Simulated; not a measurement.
Computed with DFT PBE, scalar-relativistic, plane waves, PAW. All cells share a 420 eV cutoff and Γ-centred k meshes spaced at most about 0.3 Å⁻¹ (about 0.25 or finer for metals, 2π included). No spin polarisation.

These are static total energies at zero pressure.

Question: Order these relaxed structures of B3C2 by energy, lowest first, with the energy over the lowest of them.
1.

```
CELL_PARAMETERS angstrom
2.69336 0.00000 0.00000
-1.34668 2.33252 0.00000
0.00000 0.00000 7.10912
ATOMIC_POSITIONS crystal
B 0.00000 0.00000 0.00000
B 0.33333 0.66667 0.78329
B 0.66667 0.33333 0.21671
C 0.33333 0.66667 0.20859
C 0.66667 0.33333 0.79141
```

2.

```
CELL_PARAMETERS angstrom
3.47862 -1.39534 0.00000
3.47862 1.39534 0.00000
-0.13263 0.00000 3.80554
ATOMIC_POSITIONS crystal
B 0.07957 0.07957 0.09379
B 0.48758 0.48758 0.52330
B 0.69633 0.69633 0.27969
C 0.31607 0.31607 0.20517
C 0.48328 0.48328 0.93497
```

Answer: 2 (0 meV/atom), 1 (242 meV/atom). Forms: cell 2 Cm; cell 1 P-3m1. Counting C atoms around B (those within 1.25 times the shortest such distance or 1.15 times the sum of covalent radii, 1.27 where that leaves under three; a plus sign parts nearer from farther groups; the shortest distance is added where it exceeds 1.18 times the sum of covalent radii; a slash parts the counts of unlike sites): cell 2 has B 2/2+1/3; cell 1 has B 3/6 from 2.1 Å. Cell 2 holds B–B chains (shortest 1.75 Å) and C–C pairs (shortest 1.58 Å); in cell 1 the shortest B–B distance is 2.19 Å, near bonding range too and the shortest C–C distance is 2.69 Å. Both come from invented guesses. The lowest form computed isn't among them: it has space group R-3m (No. 166), 9.4 Å³/atom and lies 0.43 eV/atom below the best shown. Even the lowest of the cells shown lies +0.62 eV/atom against the elements.

Weakly bound directions are ill-defined at this level, which has no dispersion term (P-3m1), and this can change margins and order among such cells. In Cm, P-3m1 an odd number of electrons in the primitive cell allows no gap without spin; a larger cell or a magnetic state could open one. Cells relaxed within their symmetry can be saddle points. Some types were kept out of the candidates beforehand, so the set may lack a known form.
